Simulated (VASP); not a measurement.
# O4C3H3 in VASP: settings compared

Aim: see how the results for O4C3H3 move with the level of theory and the settings. Levels: LDA, PBE. Tasks: hyperfine couplings.

All numbers are computed with VASP 6.6.1; they aren't measurements. Logs are shortened: lines on timing, memory, paths and dates and some standing lists are left out, and cuts for length are marked.

## 1. Starting point

The cell holds a molecule in a box, 10 atoms: a = 14.000 Å, b = 12.000 Å, c = 9.500 Å, α = 90.00°, β = 90.00°, γ = 90.00°.

## 2. Hyperfine couplings, LDA, collinear spin, ferromagnetic start

File INCAR:

```
SYSTEM = H3C3O4
PREC = Accurate
ENCUT = 450
EDIFF = 1E-7
ISMEAR = 0
SIGMA = 0.01
LREAL = .False.
LASPH = .True.
NELM = 100
ALGO = Normal
ISIF = 2
LWAVE = .False.
LCHARG = .False.
ISPIN = 2
MAGMOM = 0.1 0.1 0.1 0.1 0.1 0.1 0.1 0.1 0.1 0.1
LORBIT = 11
NUPDOWN = 1
LHYPERFINE = .True.
NGYROMAG = -5.7716 10.7084 42.577478
LEFG = .True.
ISYM = 0
NCORE = 2
```

File KPOINTS:

```
regular mesh
0
Gamma
  1 1 1
  0 0 0
```

File POSCAR:

```
H3C3O4                                  
1.0
   14.0000000000      0.0000000000      0.0000000000
    0.0000000000     12.0000000000      0.0000000000
    0.0000000000      0.0000000000      9.5000000000
  O               C               H             
     4     3     3
Direct
     0.3806142761190538    0.4134120337409041    0.5000021708249993
     0.3388538712860203    0.5968342696717417    0.4999982269744178
     0.5802650848718337    0.3738500143315997    0.4999955151116329
     0.6675505015323416    0.5345644821121520    0.5000024780749418
     0.4009366021051669    0.5239722558547987    0.4999998244724176
     0.5022539281674786    0.5527545669934071    0.4999996444144711
     0.5832548088982783    0.4758663243741478    0.4999991384428575
     0.3107157635491288    0.4082150288838343    0.5000016838631826
     0.5169492547772395    0.6418529959372412    0.4999996738023709
     0.7186059087934529    0.4786780282001687    0.5000016441187104
```

Potentials or basis: VASP PAW LDA potentials, release 64 (O, C, H).

The run is started by

```sh
$ cat potpaw_LDA.64/O/POTCAR potpaw_LDA.64/C/POTCAR potpaw_LDA.64/H/POTCAR > POTCAR
$ mpirun -np 4 vasp_std > vasp.out
```

OUTCAR:

```text
SYSTEM = H3C3O4
   PREC = Accurate
   ENCUT = 450
   EDIFF = 1E-7
   ISMEAR = 0
   LREAL = .False.
   LASPH = .True.
   NELM = 100
   ISIF = 2
   ISPIN = 2
   LORBIT = 11
   NUPDOWN = 1
   ISYM = 0

 ion  position               nearest neighbor table
   1  0.381  0.413  0.500-   8 0.98   5 1.36
   2  0.339  0.597  0.500-   5 1.23
   3  0.580  0.374  0.500-   7 1.22
   4  0.668  0.535  0.500-  10 0.98   7 1.37
   5  0.401  0.524  0.500-   2 1.23   1 1.36   6 1.46
   6  0.502  0.553  0.500-   9 1.09   5 1.46   7 1.46
   7  0.583  0.476  0.500-   3 1.22   4 1.37   6 1.46
   8  0.311  0.408  0.500-   1 0.98
   9  0.517  0.642  0.500-   6 1.09
  10  0.719  0.479  0.500-   4 0.98

IMPORTANT INFORMATION: All symmetrisations will be switched off!
NOSYMM: (Re-)initialisation of all symmetry stuff for point group C_1.

----------------------------------------------------------------------------------------

                                     Primitive cell

  volume of cell :    1596.0000

  direct lattice vectors                    reciprocal lattice vectors
    14.000000000  0.000000000  0.000000000     0.071428571  0.000000000  0.000000000
     0.000000000 12.000000000  0.000000000     0.000000000  0.083333333  0.000000000
     0.000000000  0.000000000  9.500000000     0.000000000  0.000000000  0.105263158

  length of vectors
    14.000000000 12.000000000  9.500000000     0.071428571  0.083333333  0.105263158

  position of ions in fractional coordinates (direct lattice)
     0.380614276  0.413412034  0.500002171
     0.338853871  0.596834270  0.499998227
     0.580265085  0.373850014  0.499995515
     0.667550502  0.534564482  0.500002478
     0.400936602  0.523972256  0.499999824
     0.502253928  0.552754567  0.499999644
     0.583254809  0.475866324  0.499999138
     0.310715764  0.408215029  0.500001684
     0.516949255  0.641852996  0.499999674
     0.718605909  0.478678028  0.500001644

  ion indices of the primitive-cell ions
   primitive index   ion index
                 1           1
                 2           2
                 3           3
                 4           4
                 5           5
                 6           6
                 7           7
                 8           8
                 9           9
                10          10

----------------------------------------------------------------------------------------

 KPOINTS: regular mesh

Automatic generation of k-mesh.
 Grid dimensions read from file:
 generate k-points for:    1    1    1

 Generating k-lattice:

  Cartesian coordinates                     Fractional coordinates (reciprocal lattice)
     0.071428571  0.000000000  0.000000000     1.000000000  0.000000000  0.000000000
     0.000000000  0.083333333  0.000000000     0.000000000  1.000000000  0.000000000
     0.000000000  0.000000000  0.105263158     0.000000000  0.000000000  1.000000000

  Length of vectors
     0.071428571  0.083333333  0.105263158

  Shift w.r.t. Gamma in fractional coordinates (k-lattice)
     0.000000000  0.000000000  0.000000000

 Subroutine IBZKPT returns following result:
[... 166 lines left out ...]
      5.32860      4.96094      4.75002         0.401725      0.797707     -0.000022
      4.74395      7.16201      4.74998         0.529865     -0.571862      0.000004
      8.12371      4.48620      4.74996         0.011199      0.777217      0.000027
      9.34571      6.41477      4.75002        -0.822444     -0.275431     -0.000011
      5.61311      6.28767      4.75000        -0.014311     -0.116986      0.000011
      7.03155      6.63305      4.75000        -0.136810     -0.619387      0.000014
      8.16557      5.71040      4.74999         0.051863     -0.000793     -0.000022
      4.35002      4.89858      4.75002        -0.185892     -0.009870      0.000004
      7.23729      7.70224      4.75000         0.034601      0.149592     -0.000003
     10.06048      5.74414      4.75002         0.130204     -0.130188     -0.000002
 -----------------------------------------------------------------------------------
    total drift:                                0.000799      0.000966     -0.000000

  FREE ENERGIE OF THE ION-ELECTRON SYSTEM (eV)
  ---------------------------------------------------
  free  energy   TOTEN  =       -68.6903779424 eV

  energy  without entropy=      -68.6903779424  energy(sigma->0) =      -68.69037794

 Electric field gradients (V/A^2)
---------------------------------------------------------------------
 ion       V_xx      V_yy      V_zz      V_xy      V_xz      V_yz
---------------------------------------------------------------------
   1      57.791    44.287  -102.078    86.634    -0.000    -0.003
   2     -48.209   -43.703    91.912  -108.429     0.001     0.001
   3    -152.042    59.541    92.501     5.177    -0.001    -0.001
   4     135.052   -30.485  -104.567   -12.151     0.003     0.002
   5     -32.229    -2.290    34.519     8.448    -0.000     0.001
   6     -15.083   -25.722    40.804    -2.406     0.000     0.000
   7      -4.925   -28.558    33.483    15.789    -0.000    -0.001
   8      39.249   -17.671   -21.578     5.483     0.000    -0.000
   9     -11.947    26.345   -14.398     7.850    -0.000     0.000
  10      14.378     7.283   -21.661   -28.826    -0.000     0.000
---------------------------------------------------------------------

 Electric field gradients after diagonalization (V/A^2)
 (convention: |V_zz| > |V_xx| > |V_yy|)
----------------------------------------------------------------------
 ion       V_xx      V_yy      V_zz     asymmetry (V_yy - V_xx)/ V_zz
----------------------------------------------------------------------
   1    -102.078   -35.858   137.936       0.480
   2      91.912    62.497  -154.409       0.191
   3      92.501    59.668  -152.169       0.216
   4    -104.567   -31.373   135.939       0.538
   5     -34.448    -0.071    34.519       0.996
   6     -26.240   -14.564    40.804       0.286
   7      33.483     2.980   -36.463       0.837
   8     -21.578   -18.194    39.772       0.085
   9     -14.398   -13.494    27.892       0.032
  10     -21.661   -18.213    39.874       0.086
----------------------------------------------------------------------

           NMR quadrupolar parameters

 Cq : quadrupolar parameter    Cq=e*Q*V_zz/h
 eta: asymmetry parameters     (V_yy - V_xx)/ V_zz
 Q  : nuclear electric quadrupole moment in mb (millibarn)
----------------------------------------------------------------------
 ion       Cq(MHz)       eta       Q (mb)
----------------------------------------------------------------------
   1       0.334       0.480       1.000
   2      -0.373       0.191       1.000
   3      -0.368       0.216       1.000
   4       0.329       0.538       1.000
   5       0.083       0.996       1.000
   6       0.099       0.286       1.000
   7      -0.088       0.837       1.000
   8       0.096       0.085       1.000
   9       0.067       0.032       1.000
  10       0.096       0.086       1.000
----------------------------------------------------------------------

 Fermi contact (isotropic) hyperfine coupling parameter (MHz)
 -------------------------------------------------------------
  ion      A_pw      A_1PS     A_1AE     A_1c      A_tot
 -------------------------------------------------------------
   1      -1.658    -1.655     2.361     2.237     2.358
   2     -19.567   -19.560   -23.645    23.543   -23.652
   3     -17.451   -17.445   -20.932    20.999   -20.938
   4      -3.097    -3.093     0.757     3.991     0.753
   5      -2.382    -2.400   -31.936     4.045   -31.918
   6      42.549    42.664   104.854   -91.962   104.739
   7      -2.235    -2.253   -31.841     3.712   -31.823
   8      -1.454    -1.476    -2.367     0.000    -2.345
   9     -23.035   -23.304   -37.312     0.000   -37.042
  10      -1.841    -1.870    -2.990     0.000    -2.961
 -------------------------------------------------------------

 Dipolar hyperfine coupling parameters (MHz)
 ---------------------------------------------------------------------
  ion      A_xx      A_yy      A_zz      A_xy      A_xz      A_yz
 ---------------------------------------------------------------------
   1       2.167     2.582    -4.750    -0.565    -0.000     0.000
   2      24.553    24.703   -49.257     0.064     0.002    -0.000
   3      22.035    21.928   -43.963     0.034    -0.002     0.002
   4       3.585     4.863    -8.448     0.255     0.000    -0.000
   5       3.936    -0.283    -3.653    -0.214    -0.000    -0.000
   6     -60.807   -60.667   121.474    -0.111     0.000     0.000
   7       0.917     2.301    -3.218    -2.322     0.000     0.000
   8       2.155    -0.043    -2.112     2.389    -0.000    -0.000
   9     -25.219    27.536    -2.318    10.507    -0.000    -0.000
  10       3.593    -1.458    -2.135    -2.314     0.000    -0.000
 ---------------------------------------------------------------------

 Total hyperfine coupling parameters after diagonalization (MHz)
 (convention: |A_zz| > |A_xx| > |A_yy|)
 ----------------------------------------------------------------------
  ion      A_xx      A_yy      A_zz     asymmetry (A_yy - A_xx)/ A_zz
 ----------------------------------------------------------------------
   1       4.131    -2.392     5.334      -1.223
   2       1.076     0.878   -72.908       0.003
   3       1.106     0.980   -64.901       0.002
   4       5.665     4.290    -7.695       0.179
   5     -32.212   -27.971   -35.571      -0.119
   6      44.134    43.872   226.213      -0.001
   7     -32.637   -27.791   -35.041      -0.138
   8      -3.918     1.340    -4.457      -1.180
   9     -39.360    -7.490   -64.276      -0.496
  10      -5.096     1.531    -5.319      -1.246
 ---------------------------------------------------------------------

 total charge

# of ion       s       p       d       tot
------------------------------------------
    1        1.575   3.590   0.000   5.165
    2        1.590   3.512   0.000   5.102
    3        1.592   3.516   0.000   5.107
    4        1.573   3.586   0.000   5.159
    5        0.856   1.715   0.000   2.572
    6        0.864   1.697   0.000   2.561
    7        0.857   1.712   0.000   2.569
    8        0.597   0.115   0.000   0.712
    9        0.621   0.048   0.000   0.670
   10        0.598   0.115   0.000   0.713
--------------------------------------------------
tot         10.723  19.607   0.000  30.330

 magnetization (x)

# of ion       s       p       d       tot
------------------------------------------
    1       -0.000   0.012   0.000   0.012
    2        0.001   0.125   0.000   0.127
    3        0.001   0.112   0.000   0.113
    4       -0.000   0.021   0.000   0.021
    5       -0.004  -0.016   0.000  -0.020
    6        0.014   0.340   0.000   0.354
    7       -0.004  -0.014   0.000  -0.018
    8       -0.001   0.000   0.000  -0.000
    9       -0.009   0.005   0.000  -0.004
   10       -0.001   0.000   0.000  -0.000
--------------------------------------------------
tot         -0.002   0.586   0.000   0.584
```

Run time: 3 min. Hardware: 4 MPI ranks of Intel Xeon Platinum 8375C at 2.90GHz (Ice Lake), shared host; peak memory 0.37 GiB.

Results:

- Free energy: -68.6904 eV
- Largest force: 0.893 eV/Å
- Net moment: 1.00 μB per cell
- Site moments: O +0.01, +0.13, +0.11, +0.02; C -0.02, +0.35; H -0.00 μB
- Valence electrons inside the program's atomic spheres: O 5.17, 5.10, 5.11, 5.16; C 2.57, 2.56; H 0.71, 0.67

Forces in eV/Å, atoms in the order of the input:
```
O    0.402  0.798  0.000
O    0.530 -0.572  0.000
O    0.011  0.777  0.000
O   -0.822 -0.275  0.000
C   -0.014 -0.117  0.000
C   -0.137 -0.619  0.000
C    0.052 -0.001  0.000
H   -0.186 -0.010  0.000
H    0.035  0.150  0.000
H    0.130 -0.130  0.000
```

Electric field gradients, principal values (V/Å²):
```tsv
atom	Vxx	Vyy	Vzz
1 O	-35.858	-102.078	137.936
2 O	62.497	91.912	-154.409
3 O	59.668	92.501	-152.169
4 O	-31.373	-104.567	135.939
5 C	-0.071	-34.448	34.519
6 C	-14.564	-26.240	40.804
7 C	2.980	33.483	-36.463
8 H	-18.194	-21.578	39.772
9 H	-13.494	-14.398	27.892
10 H	-18.213	-21.661	39.874
```

Hyperfine coupling, principal values (MHz):
```tsv
atom	values
1 O	4.1, -2.4, 5.3
2 O	1.1, 0.9, -72.9
3 O	1.1, 1.0, -64.9
4 O	5.7, 4.3, -7.7
5 C	-32.2, -28.0, -35.6
6 C	44.1, 43.9, 226.2
7 C	-32.6, -27.8, -35.0
8 H	-3.9, 1.3, -4.5
9 H	-39.4, -7.5, -64.3
10 H	-5.1, 1.5, -5.3
```

Caveat: the standard files for N, O and F lose accuracy on very short bonds; the total moment is fixed, so each spin has its own Fermi level.

(Part 1 of 2 ends here.)
